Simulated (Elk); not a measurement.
# Where the states of ThTe lie

```cif
data_structure
_symmetry_space_group_name_H-M 'P 1'
_symmetry_Int_Tables_number 1
_cell_length_a 3.8514
_cell_length_b 3.8514
_cell_length_c 3.8514
_cell_angle_alpha 90.000
_cell_angle_beta 90.000
_cell_angle_gamma 90.000
_cell_volume 57.13
loop_
_atom_site_label
_atom_site_type_symbol
_atom_site_fract_x
_atom_site_fract_y
_atom_site_fract_z
_atom_site_occupancy
Th1 Th 0.50000 0.50000 0.50000 1
Te1 Te 0.00000 0.00000 0.00000 1
```

The runs use the primitive cell with vectors (3.851, 0.000, 0.000), (0.000, 3.851, 0.000), (0.000, 0.000, 3.851) Å, to which the k mesh refers.

The structure comes from a relaxation in the same program, started in the prototype, and has space group Pm-3m. Whether it is a known phase or the ground state wasn't checked.

No spin–orbit coupling, which matters for the heavy atoms here.

The calculation used Elk 11.2.3 with local patches, DFT, PBE, all-electron APW+lo, Dirac cores, scalar-relativistic bands.

Numerical set-up: a Γ-centred 9×9×9 k mesh, Fermi–Dirac smearing of 0.0544 eV, R·Kmax = 8 on the mean sphere radius, lmax = 10, no spin polarisation; local orbitals for empty d or f shells were added to the species files; no run of a second program bears this one out, and levels, gaps and moments can depend on Elk's basis and start.

Problem. Where is the centre of the filled Th d states between -15 eV and the top of the filled states?

Solution. -2.27 eV from the Fermi level.

Problem. Tabulate the density of states.

Solution. States per eV and cell, averaged over 0.6 eV, from -6.7 to 5.9 eV, with energies (bin centres) from the Fermi level; empty bins are left out. The partial columns, the largest 5 alone, are parts inside the muffin-tin spheres by angular momentum, or the part between the spheres (interstitial), summed over atoms of an element.
| E (eV) | total | Th f | interstitial | Th d | Te p | Te d |
| --- | --- | --- | --- | --- | --- | --- |
| -6.5 | 0.05 | 0.00 | 0.03 | 0.00 | 0.02 | 0.00 |
| -5.9 | 0.41 | 0.00 | 0.20 | 0.02 | 0.14 | 0.00 |
| -5.3 | 1.63 | 0.01 | 0.77 | 0.13 | 0.58 | 0.00 |
| -4.8 | 1.93 | 0.03 | 0.89 | 0.16 | 0.72 | 0.01 |
| -4.2 | 1.41 | 0.04 | 0.61 | 0.11 | 0.56 | 0.01 |
| -3.6 | 1.44 | 0.04 | 0.60 | 0.12 | 0.59 | 0.01 |
| -3.0 | 1.75 | 0.07 | 0.67 | 0.16 | 0.77 | 0.01 |
| -2.4 | 1.67 | 0.10 | 0.59 | 0.15 | 0.78 | 0.01 |
| -1.9 | 0.19 | 0.01 | 0.08 | 0.04 | 0.05 | 0.00 |
| -1.3 | 0.74 | 0.03 | 0.35 | 0.29 | 0.03 | 0.02 |
| -0.7 | 1.71 | 0.11 | 0.77 | 0.66 | 0.05 | 0.04 |
| -0.1 | 1.16 | 0.22 | 0.47 | 0.34 | 0.03 | 0.04 |
| 0.5 | 2.31 | 1.05 | 0.69 | 0.38 | 0.03 | 0.06 |
| 1.0 | 6.76 | 4.17 | 1.46 | 0.77 | 0.05 | 0.15 |
| 1.6 | 8.18 | 6.31 | 1.05 | 0.51 | 0.08 | 0.12 |
| 2.2 | 8.92 | 7.09 | 0.79 | 0.69 | 0.09 | 0.08 |
| 2.8 | 3.62 | 1.64 | 0.70 | 0.93 | 0.06 | 0.08 |
| 3.3 | 1.45 | 0.37 | 0.34 | 0.52 | 0.09 | 0.04 |
| 3.9 | 1.47 | 0.35 | 0.30 | 0.53 | 0.22 | 0.03 |
| 4.5 | 2.09 | 0.33 | 0.42 | 0.91 | 0.35 | 0.03 |
| 5.1 | 2.08 | 0.21 | 0.43 | 0.95 | 0.40 | 0.03 |
| 5.7 | 2.00 | 0.15 | 0.49 | 0.78 | 0.34 | 0.04 |

A run of the Elk calculation behind this (2 atoms in its input) took 64 s of wall time on one thread of Intel Xeon 6975P-C (Granite Rapids). Command: `OMP_NUM_THREADS=1 elk`. The host was shared, so the time is rough.
